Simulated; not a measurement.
Stackings of close-packed layers of Sr (one atom a layer), each relaxed to a stress under 0.05 GPa; h and k mark layers whose two neighbours have the same or different letters; energies count from the stacking AB (P6_3/mmc).

Method: DFT PBE, scalar-relativistic, plane waves, PAW.

Settings: cutoff 420 eV, Γ-centred mesh 12×12×2 on the computed 10-atom cell, Gaussian smearing of 0.10 eV; no spin polarisation.

Start (ABCACABCAB (hkkhhkkkkh)):

```
Sr
1.0
     4.26805    0.00000    0.00000
    -2.13402    3.69624    0.00000
     0.00000    0.00000   35.06352
Sr
10
Direct
  0.00000 0.00000 0.00000
  0.33333 0.66667 0.10000
  0.66667 0.33333 0.20000
  0.00000 0.00000 0.30000
  0.66667 0.33333 0.40000
  0.00000 0.00000 0.50000
  0.33333 0.66667 0.60000
  0.66667 0.33333 0.70000
  0.00000 0.00000 0.80000
  0.33333 0.66667 0.90000
```

Q: Give the relaxed structure and its energy.

A: The free energy falls by 0 meV/atom.

- spacing of like layers (Å): 3.486
- a (Å): 4.265
- gap on the mesh (eV): 0

Relaxed structure:
```yaml
crystal:
  lattice:
    - [4.26526, 0.00000, 0.00000]
    - [-2.13263, 3.69382, 0.00000]
    - [0.00000, 0.00000, 34.86148]
  atoms:
    - { symbol: Sr, position: [0.00000, 0.00000, 0.00006] }
    - { symbol: Sr, position: [0.33333, 0.66667, 0.10011] }
    - { symbol: Sr, position: [0.66667, 0.33333, 0.19989] }
    - { symbol: Sr, position: [0.00000, 0.00000, 0.29994] }
    - { symbol: Sr, position: [0.66667, 0.33333, 0.40036] }
    - { symbol: Sr, position: [0.00000, 0.00000, 0.50039] }
    - { symbol: Sr, position: [0.33333, 0.66667, 0.60013] }
    - { symbol: Sr, position: [0.66667, 0.33333, 0.69987] }
    - { symbol: Sr, position: [0.00000, 0.00000, 0.79961] }
    - { symbol: Sr, position: [0.33333, 0.66667, 0.89964] }
```

Small energy differences in metals hang on the k mesh (about 10 mJ/m² or 1 to 2 meV/atom on the mesh of the relaxation).

The run took 6.9 min on 1 thread of Intel(R) Xeon(R) Platinum 8259CL CPU @ 2.50GHz (Skylake/Cascade Lake), on a shared host, peak memory 1.3 GiB.